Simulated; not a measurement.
Theory: DFT PBE, scalar-relativistic, plane waves, PAW. Settings: cutoff 420 eV, Γ-centred meshes spaced at most about 0.3 Å⁻¹, and about 0.25 Å⁻¹ or finer for metals (2π included), Gaussian smearing. No spin polarisation.

These are static total energies at zero pressure.

Question: Order these relaxed structures of PtWS₃ by energy, lowest first, with the energy over the lowest of them.
A. Space group P4mm (No. 99), tetragonal, a = 3.907 Å, c = 6.384 Å. Around Pt lie 5 S at 2.30–2.43 Å; around W lie 4 S at 2.38 Å and 4 S at 3.05 Å; S on a site of symmetry 2mm is surrounded by 2 W at 2.38 Å, 2 Pt at 2.43 Å and 4 S at 2.76 Å; around S on a site of symmetry 4mm lie 1 Pt at 2.30 Å and 4 W at 3.05 Å.
B. Space group R-3m (No. 166), trigonal, a = 6.082 Å, c = 9.182 Å. Pt is surrounded by 6 S at 3.04 Å and 6 S at 3.53 Å; W has 6 S at 2.33 Å; S is surrounded by 2 W at 2.33 Å, 2 Pt at 3.04 Å and 4 S at 3.04 Å.

Answer: A (0 meV/atom), B (268 meV/atom). Counting S atoms around Pt and W (those within 1.25 times the shortest such distance or 1.15 times the sum of covalent radii, 1.27 where that leaves under three; a plus sign parts nearer from farther groups; the shortest distance is added where it exceeds 1.18 times the sum of covalent radii): A has Pt 5, W 4+4; B has Pt 6+6 from 3.0 Å, W 6. Both come from invented guesses. Even the lowest of the cells shown lies +0.36 eV/atom against the elements.

Spin–orbit coupling, which can matter for Pt and W, is left out. Cells relaxed within their symmetry can be saddle points. Some types were kept out of the candidates beforehand, so the set may lack a known form.
